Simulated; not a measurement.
AlBAs2 as one 4-atom ordering (P-4m2) on the zincblende lattice, relaxed with r2SCAN. The symmetry is P-4m2 (No. 115, tetragonal); conventional cell a = 3.661 Å, c = 5.413 Å, 18.14 Å³ an atom. B is surrounded by 4 As at 2.16 Å; As is surrounded by 2 B at 2.16 Å and 2 Al at 2.40 Å; Al is surrounded by 4 As at 2.40 Å.

```cif
data_structure
_symmetry_space_group_name_H-M 'P-4m2'
_symmetry_Int_Tables_number 115
_cell_length_a 3.6609
_cell_length_b 3.6609
_cell_length_c 5.4130
_cell_angle_alpha 90.000
_cell_angle_beta 90.000
_cell_angle_gamma 90.000
_cell_volume 72.55
loop_
_atom_site_label
_atom_site_type_symbol
_atom_site_symmetry_multiplicity
_atom_site_Wyckoff_symbol
_atom_site_fract_x
_atom_site_fract_y
_atom_site_fract_z
_atom_site_occupancy
B1 B 1 a 0.00000 0.00000 0.00000 1
As1 As 2 g 0.00000 0.50000 0.21287 1
Al1 Al 1 c 0.50000 0.50000 0.50000 1
```

3 runs of a plane-wave code on this cell differ in the functional (and in the settings that go with it). Levels are in eV from each run's valence top; v1 is the last filled band, c1 the first empty one.

Run A, mean stress 0.0 GPa (compression positive):
```tsv
point	v4	v3	v2	v1	c1	c2
Γ	-3.68	-0.47	0.00	0.00	1.02	1.03
X	-4.86	-4.05	-2.59	-0.77	2.32	4.07
M	-4.03	-3.70	-3.70	-3.05	1.19	1.19
Z	-3.34	-3.34	-1.12	-1.12	1.42	1.77
```

Run B, mean stress -0.6 GPa (compression positive):
```tsv
point	v4	v3	v2	v1	c1	c2
Γ	-3.89	-0.45	0.00	0.00	2.06	2.14
X	-5.18	-4.30	-2.71	-0.84	3.55	5.13
M	-4.24	-3.90	-3.90	-3.24	2.17	2.17
Z	-3.51	-3.51	-1.19	-1.19	2.52	2.87
```

Run C, mean stress +1.8 GPa (compression positive):
```tsv
point	v4	v3	v2	v1	c1	c2
Γ	-3.55	-0.47	0.00	0.00	0.73	0.79
X	-4.71	-3.93	-2.52	-0.73	2.02	3.68
M	-3.89	-3.55	-3.55	-2.90	0.88	0.88
Z	-3.23	-3.23	-1.08	-1.08	1.13	1.53
```

Question: Match the runs to PBE, r2SCAN, PBE0.

Answer: A is r2SCAN, B is PBE0, C is PBE. In order of the gap: PBE 0.69, r2SCAN 0.95, PBE0 2.05 eV.

No spin polarisation and no zero-point or thermal motion; the cell was built from a prototype and may be hypothetical.

The runs are scalar-relativistic, without spin-orbit coupling.

The program warns that its thresholds are loose for a hybrid's stress.

The meshes of the hybrids are coarse, so their gaps aren't converged to the digits shown.

Wall times with 4 atoms in the input: PBE band structure, 19 s; r2SCAN single point, 26 s; PBE relaxation, 44 s; r2SCAN relaxation, 51 s; PBE0 single point, 13 min. They ran on 2 threads (processor not recorded). This isn't a like-for-like benchmark. The program was a development build.
